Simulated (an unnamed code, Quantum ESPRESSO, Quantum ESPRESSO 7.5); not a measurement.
# 4 layers of LiF(001) between Al(100) leads: ballistic transmission

How well does the junction conduct in the ballistic limit? It is: 4 layers of LiF(001) between Al(100) leads.

Main program and level: Quantum ESPRESSO 7.5; plane-wave DFT, LDA, GBRV ultrasoft pseudopotentials (cross-check by the unnamed code with PAW datasets).

## 1. The structure

The cell holds 20 atoms: 12 Al, 4 F and 4 Li. Cell: a = 2.857 Å, b = 2.857 Å, c = 32.820 Å, α = 90.0°, β = 90.0°, γ = 90.0°. It derives from LiF. Regions: left lead, 6 atoms (6 Al); channel, 8 atoms (4 F and 4 Li); right lead, 6 atoms (6 Al). The structure is stacked along c, and the current runs across the ab planes.

## 2. SCF with pw.x

One periodic cell holds a stretch of lead, the junction and more lead; the atoms stay as built.

The input, scf.in:

```
&control
  prefix = 'scf'
  outdir = './out'
  pseudo_dir = './pseudo'
  calculation = 'scf'
  tprnfor = .true.
/
&system
  ibrav = 0
  nat = 20
  ntyp = 3
  ecutwfc = 40
  ecutrho = 200
  occupations = 'smearing'
  smearing = 'mv'
  degauss = 0.01
/
&electrons
  conv_thr = 1e-07
  mixing_beta = 0.25
  electron_maxstep = 120
  mixing_mode = 'local-TF'
/
ATOMIC_SPECIES
  Al  26.9815  al_lda_v1.uspp.F.UPF
  F   18.9984  f_lda_v1.4.uspp.F.UPF
  Li  6.9400  li_lda_v1.4.uspp.F.UPF
CELL_PARAMETERS angstrom
  2.85671139599365 0.00000000000000 0.00000000000000
  0.00000000000000 2.85671139599365 0.00000000000000
  0.00000000000000 0.00000000000000 32.82000000000000
ATOMIC_POSITIONS crystal
  Al  0.000000000000 0.000000000000 0.000000000000
  Al  0.500000000000 0.500000000000 0.061547836685
  Al  0.000000000000 0.000000000000 0.123095673370
  Al  0.500000000000 0.500000000000 0.184643510055
  Al  0.000000000000 0.000000000000 0.246191346740
  Al  0.500000000000 0.500000000000 0.307739183425
  F   0.500000000000 0.500000000000 0.377818403413
  Li  0.000000000000 0.000000000000 0.377818403413
  F   0.000000000000 0.000000000000 0.438756855576
  Li  0.500000000000 0.500000000000 0.438756855576
  F   0.500000000000 0.500000000000 0.499695307739
  Li  0.000000000000 0.000000000000 0.499695307739
  F   0.000000000000 0.000000000000 0.560633759902
  Li  0.500000000000 0.500000000000 0.560633759902
  Al  0.000000000000 0.000000000000 0.630712979890
  Al  0.500000000000 0.500000000000 0.692260816575
  Al  0.000000000000 0.000000000000 0.753808653260
  Al  0.500000000000 0.500000000000 0.815356489945
  Al  0.000000000000 0.000000000000 0.876904326630
  Al  0.500000000000 0.500000000000 0.938452163315
K_POINTS automatic
  8 8 1 0 0 0
```

On the command line:

```sh
$ OMP_NUM_THREADS=1 mpirun -n 2 pw.x -nk 2 -in scf.in > scf.out
```

The log of the run:

```text
Program PWSCF v.7.5 starts
[citation notice left out]

     Parallel version (MPI & OpenMP), running on       2 processor cores
     Number of MPI processes:                 2
     Threads/MPI process:                     1

     MPI processes distributed on     1 nodes
[...]
Current dimensions of program PWSCF are:
     Max number of different atomic species (ntypx) = 10
     Max number of k-points (npk) =  40000
     Max angular momentum in pseudopotentials (lmaxx) =  4
     Message from routine setup:
     using ibrav=0 with symmetry is DISCOURAGED, use correct ibrav instead

     K-points division:     npool     =       2
     Subspace diagonalization in iterative solution of the eigenvalue problem:
     a serial algorithm will be used

     G-vector sticks info
     --------------------
     sticks:   dense  smooth     PW     G-vecs:    dense   smooth      PW
     Sum         465     373    121                86175    61773   11157

     Using Slab Decomposition

     bravais-lattice index     =            0
     lattice parameter (alat)  =       5.3984  a.u.
     unit-cell volume          =    1807.4567 (a.u.)^3
     number of atoms/cell      =           20
     number of atomic types    =            3
     number of electrons       =        76.00
     number of Kohn-Sham states=           46
     kinetic-energy cutoff     =      40.0000  Ry
     charge density cutoff     =     200.0000  Ry
     scf convergence threshold =      1.0E-07
     mixing beta               =       0.2500
     number of iterations used =            8  local-TF  mixing
     Exchange-correlation=  SLA  PZ   NOGX NOGC
                           (   1   1   0   0   0   0   0)

     celldm(1)=   5.398402  celldm(2)=   0.000000  celldm(3)=   0.000000
     celldm(4)=   0.000000  celldm(5)=   0.000000  celldm(6)=   0.000000

     crystal axes: (cart. coord. in units of alat)
               a(1) = (   1.000000   0.000000   0.000000 )
               a(2) = (   0.000000   1.000000   0.000000 )
               a(3) = (   0.000000   0.000000  11.488735 )

     reciprocal axes: (cart. coord. in units 2 pi/alat)
               b(1) = (  1.000000  0.000000  0.000000 )
               b(2) = (  0.000000  1.000000  0.000000 )
               b(3) = (  0.000000  0.000000  0.087042 )

     PseudoPot. # 1 for Al read from file:
     ./pseudo/al_lda_v1.uspp.F.UPF
     Pseudo is Ultrasoft + core correction, Zval =  3.0
     Generated by new atomic code, or converted to UPF format
     Using radial grid of  893 points,  3 beta functions with:
                l(1) =   0
                l(2) =   1
                l(3) =   2
     Q(r) pseudized with  8 coefficients,  rinner =    0.900   0.900   0.900
                                                       0.900   0.900

     PseudoPot. # 2 for F  read from file:
     ./pseudo/f_lda_v1.4.uspp.F.UPF
     Pseudo is Ultrasoft, Zval =  7.0
     Generated by new atomic code, or converted to UPF format
     Using radial grid of  799 points,  4 beta functions with:
                l(1) =   0
                l(2) =   0
                l(3) =   1
                l(4) =   1
     Q(r) pseudized with  8 coefficients,  rinner =    0.950   0.950   0.950

     PseudoPot. # 3 for Li read from file:
     ./pseudo/li_lda_v1.4.uspp.F.UPF
     Pseudo is Ultrasoft, Zval =  3.0
     Generated by new atomic code, or converted to UPF format
     Using radial grid of  751 points,  5 beta functions with:
                l(1) =   0
                l(2) =   0
                l(3) =   0
                l(4) =   1
                l(5) =   1
     Q(r) pseudized with 10 coefficients,  rinner =    1.150   1.150   1.150

     atomic species   valence    mass     pseudopotential
     Al                3.00    26.98150     Al( 1.00)
     F                 7.00    18.99840     F ( 1.00)
     Li                3.00     6.94000     Li( 1.00)

      8 Sym. Ops. (no inversion) found

   Cartesian axes

     site n.     atom                  positions (alat units)
         1        Al     tau(   1) = (   0.0000000   0.0000000   0.0000000  )
         2        Al     tau(   2) = (   0.5000000   0.5000000   0.7071068  )
         3        Al     tau(   3) = (   0.0000000   0.0000000   1.4142136  )
         4        Al     tau(   4) = (   0.5000000   0.5000000   2.1213203  )
         5        Al     tau(   5) = (   0.0000000   0.0000000   2.8284271  )
         6        Al     tau(   6) = (   0.5000000   0.5000000   3.5355339  )
         7        F      tau(   7) = (   0.5000000   0.5000000   4.3406555  )
         8        Li     tau(   8) = (   0.0000000   0.0000000   4.3406555  )
         9        F      tau(   9) = (   0.0000000   0.0000000   5.0407612  )
        10        Li     tau(  10) = (   0.5000000   0.5000000   5.0407612  )
        11        F      tau(  11) = (   0.5000000   0.5000000   5.7408669  )
        12        Li     tau(  12) = (   0.0000000   0.0000000   5.7408669  )
        13        F      tau(  13) = (   0.0000000   0.0000000   6.4409727  )
        14        Li     tau(  14) = (   0.5000000   0.5000000   6.4409727  )
        15        Al     tau(  15) = (   0.0000000   0.0000000   7.2460942  )
        16        Al     tau(  16) = (   0.5000000   0.5000000   7.9532010  )
        17        Al     tau(  17) = (   0.0000000   0.0000000   8.6603078  )
        18        Al     tau(  18) = (   0.5000000   0.5000000   9.3674146  )
        19        Al     tau(  19) = (   0.0000000   0.0000000  10.0745214  )
        20        Al     tau(  20) = (   0.5000000   0.5000000  10.7816281  )

     number of k points=    15  Marzari-Vanderbilt smearing, width (Ry)=  0.0100
                       cart. coord. in units 2pi/alat
        k(    1) = (   0.0000000   0.0000000   0.0000000), wk =   0.0312500
        k(    2) = (   0.0000000   0.1250000   0.0000000), wk =   0.1250000
        k(    3) = (   0.0000000   0.2500000   0.0000000), wk =   0.1250000
        k(    4) = (   0.0000000   0.3750000   0.0000000), wk =   0.1250000
        k(    5) = (   0.0000000  -0.5000000   0.0000000), wk =   0.0625000
        k(    6) = (   0.1250000   0.1250000   0.0000000), wk =   0.1250000
        k(    7) = (   0.1250000   0.2500000   0.0000000), wk =   0.2500000
        k(    8) = (   0.1250000   0.3750000   0.0000000), wk =   0.2500000
        k(    9) = (   0.1250000  -0.5000000   0.0000000), wk =   0.1250000
        k(   10) = (   0.2500000   0.2500000   0.0000000), wk =   0.1250000
[...]
k(   15) = (  -0.5000000  -0.5000000   0.0000000), wk =   0.0312500

[...]
negative rho (up, down):  6.335E-02 0.000E+00

[...]
total energy              =    -335.34853571 Ry
     estimated scf accuracy    <     135.67411404 Ry

     iteration # 13     ecut=    40.00 Ry     beta= 0.25
[...]
negative rho (up, down):  7.858E-02 0.000E+00

[...]
total energy              =    -335.29868384 Ry
     estimated scf accuracy    <     103.89941202 Ry

     iteration # 14     ecut=    40.00 Ry     beta= 0.25
[...]
negative rho (up, down):  9.809E-02 0.000E+00

[...]
total energy              =    -338.81475646 Ry
     estimated scf accuracy    <     110.22411689 Ry

[...]
iteration # 35     ecut=    40.00 Ry     beta= 0.25
[...]
total energy              =    -332.15635230 Ry
     estimated scf accuracy    <       0.00000949 Ry

     iteration # 36     ecut=    40.00 Ry     beta= 0.25
[...]
total energy              =    -332.15635222 Ry
     estimated scf accuracy    <       0.00001305 Ry

     iteration # 37     ecut=    40.00 Ry     beta= 0.25
[...]
total energy              =    -332.15635305 Ry
     estimated scf accuracy    <       0.00000188 Ry

     iteration # 38     ecut=    40.00 Ry     beta= 0.25
[...]
total energy              =    -332.15635300 Ry
     estimated scf accuracy    <       0.00000061 Ry

     iteration # 39     ecut=    40.00 Ry     beta= 0.25
[...]
total energy              =    -332.15635303 Ry
     estimated scf accuracy    <       0.00000043 Ry

     iteration # 40     ecut=    40.00 Ry     beta= 0.25
[...]
total energy              =    -332.15635297 Ry
     estimated scf accuracy    <       0.00000024 Ry

     iteration # 41     ecut=    40.00 Ry     beta= 0.25
[...]
total energy              =    -332.15635297 Ry
     estimated scf accuracy    <       0.00000028 Ry

     iteration # 42     ecut=    40.00 Ry     beta= 0.25
[...]
End of self-consistent calculation

          k = 0.0000 0.0000 0.0000 (  7813 PWs)   bands (ev):

   -38.5757 -38.5551 -38.5274 -38.5035 -18.4370 -18.3037 -18.0753 -17.8391
    -3.8264  -3.6422  -3.3655  -2.9868  -2.5780  -2.0499  -1.8879  -1.2277
    -1.1078  -0.2719  -0.0553   0.1454   0.1454   0.3865   0.3865   0.7051
     0.7145   0.7145   1.0034   1.0034   1.0048   1.9950   3.0721   4.4677
     5.0529   6.8441   8.2449   9.6845  10.4312  11.4153  11.9531  12.6687
    12.8182  12.8183  12.8482  12.9819  13.1230  13.2296

          k = 0.0000 0.1250 0.0000 (  7783 PWs)   bands (ev):

   -38.5695 -38.5507 -38.5250 -38.5028 -18.3999 -18.2780 -18.0652 -17.8437
    -3.5439  -3.3606  -3.0864  -2.7129  -2.3224  -1.8234  -1.7186  -1.0731
    -0.9466  -0.2495  -0.0152   0.0146   0.2139   0.3261   0.4387   0.4966
     0.7326   0.7440   0.8675   1.0119   1.2679   2.2369   3.3303   4.7156
     5.3029   7.0993   8.4937   9.3843   9.5681   9.7329  10.0254  10.1682
    10.6215  10.6674  11.2091  11.6183  11.8415  12.1023

          k = 0.0000 0.2500 0.0000 (  7761 PWs)   bands (ev):

   -38.5534 -38.5394 -38.5196 -38.5023 -18.2991 -18.2112 -18.0443 -17.8654
    -2.6995  -2.5206  -2.2586  -1.9208  -1.6426  -1.3175  -1.2599  -0.8176
    -0.6681  -0.4056  -0.0893  -0.0232   0.1416   0.3969   0.5726   0.6021
     0.7943   0.8108   1.0182   1.0981   1.9855   2.9899   4.0931   5.4339
     6.0231   6.0469   6.2276   6.4900   6.8727   7.3277   7.9009   7.9199
     8.6092   9.2910   9.3810  10.2263  10.6845  11.0214

          k = 0.0000 0.3750 0.0000 (  7727 PWs)   bands (ev):

   -38.5336 -38.5267 -38.5156 -38.5054 -18.1641 -18.1310 -18.0346 -17.9213
    -1.3643  -1.3264  -1.2745  -1.1190  -1.1163  -0.9429  -0.7780  -0.4926
    -0.4813  -0.1428   0.1422   0.5159   0.5946   0.6327   0.7282   0.8269
     0.8614   0.9764   1.5360   2.3499   3.0906   3.2287   3.2908   3.5517
     3.9744   4.2884   4.4405   5.0411   5.3834   5.7489   6.5475   6.7018
     7.2546   7.4214   8.4073   9.1658   9.4418  10.5116

          k = 0.0000-0.5000 0.0000 (  7718 PWs)   bands (ev):

   -38.5202 -38.5190 -38.5148 -38.5136 -18.0755 -18.0744 -18.0157 -18.0147
    -1.3811  -1.3810  -1.0638  -1.0635  -0.3580  -0.3576   0.4624   0.4627
     0.6420   0.6420   0.8229   0.8240   0.8398   0.8398   0.8598   0.8609
     1.1310   1.1310   1.5436   1.5436   2.0197   2.0197   2.6362   2.6362
     3.3790   3.3790   4.1915   4.1915   5.0832   5.0832   6.0941   6.0941
     7.1668   7.1668   8.4182   8.4182   8.9531   8.9531

          k = 0.1250 0.1250 0.0000 (  7781 PWs)   bands (ev):

   -38.5637 -38.5464 -38.5226 -38.5020 -18.3618 -18.2504 -18.0519 -17.8439
    -3.2619  -3.0797  -2.8084  -2.4416  -2.0774  -1.6128  -1.5512  -0.9051
    -0.8097  -0.1854  -0.1247   0.0322   0.0993   0.2634   0.4871   0.4872
     0.6754   0.7275   0.8301   0.9433   1.5055   2.4875   3.5877   4.9669
     5.5531   7.3571   8.7516   9.0976   9.2720   9.5394   9.9078  10.1380
    10.3481  10.5088  10.6927  10.8804  10.9242  10.9945

[...]
the Fermi energy is     7.2674 ev

!    total energy              =    -332.15635295 Ry
     estimated scf accuracy    <       0.00000004 Ry
     smearing contrib. (-TS)   =       0.00044613 Ry
     internal energy E=F+TS    =    -332.15679908 Ry

     The total energy is F=E-TS. E is the sum of the following terms:
     one-electron contribution =   -2052.91847793 Ry
     hartree contribution      =    1060.00095885 Ry
     xc contribution           =    -100.65347635 Ry
     ewald contribution        =     761.41419634 Ry

     convergence has been achieved in  42 iterations

     Forces acting on atoms (cartesian axes, Ry/au):

     atom    1 type  1   force =     0.00000000    0.00000000    0.00472829
     atom    2 type  1   force =     0.00000000    0.00000000    0.00073466
     atom    3 type  1   force =     0.00000000    0.00000000   -0.00505402
     atom    4 type  1   force =     0.00000000    0.00000000    0.00387969
     atom    5 type  1   force =     0.00000000    0.00000000   -0.00629083
     atom    6 type  1   force =     0.00000000    0.00000000   -0.01945719
     atom    7 type  2   force =     0.00000000    0.00000000    0.02666621
     atom    8 type  3   force =     0.00000000    0.00000000    0.00193931
     atom    9 type  2   force =     0.00000000    0.00000000   -0.00018301
     atom   10 type  3   force =     0.00000000    0.00000000    0.00127148
     atom   11 type  2   force =     0.00000000    0.00000000    0.00011028
     atom   12 type  3   force =     0.00000000    0.00000000   -0.00126709
     atom   13 type  2   force =     0.00000000    0.00000000   -0.02663406
     atom   14 type  3   force =     0.00000000    0.00000000   -0.00192005
     atom   15 type  1   force =     0.00000000    0.00000000    0.01946889
     atom   16 type  1   force =     0.00000000    0.00000000    0.00629659
     atom   17 type  1   force =     0.00000000    0.00000000   -0.00387745
     atom   18 type  1   force =     0.00000000    0.00000000    0.00504874
     atom   19 type  1   force =     0.00000000    0.00000000   -0.00073322
     atom   20 type  1   force =     0.00000000    0.00000000   -0.00472722

     Total force =     0.048938     Total SCF correction =     0.000588

[...]
=------------------------------------------------------------------------------=
   JOB DONE.
=------------------------------------------------------------------------------=
```

The job ended after 4.2 min (2 MPI ranks of Arm Neoverse V2, shared host; peak memory 0.41 GiB; 8.5 min of CPU time).

This step gave:

| Item | Value |
| --- | --- |
| free energy | -4519.2174 eV |
| Fermi energy | 7.267 eV |

The program's own clock; routines nest. Time by routine:

```tsv
routine	wall time (s)	calls
PWSCF	254.3	1
electrons	250.1	1
c_bands	216.6	42
cegterg	201.3	336
h_psi	130.5	1769
fftw	92.89	108226
vloc_psi	87.59	1769
calbec	28.72	2137
sum_band	25.47	42
add_vuspsi	21.33	1769
s_psi	21.26	1769
h_psi:calbec	21.24	1769
mix_rho	5.26	42
ffts	3.24	1894
```

The run needed 42 iterations to bring the estimated error under 1e-07 Ry; the largest force on any atom, held or free, is 0.69 eV/Å.

(Part 1 of 4 ends here.)

[Logs are printed without paths, hosts, clocks, repeated set-up lines and the standing remarks that a program may print on its own settings, such as how far it seeks lower states.]

[Hosts, paths, dates, database ids (printed as entryN), source tags and the programs' standing remarks are cut or masked in the printed files.]

[Maps of the electrostatic potential energy from the unnamed code leave out the sawtooth potential of an applied field or a dipole correction, so their vacuum need not be flat; planar profiles and work functions include it.]
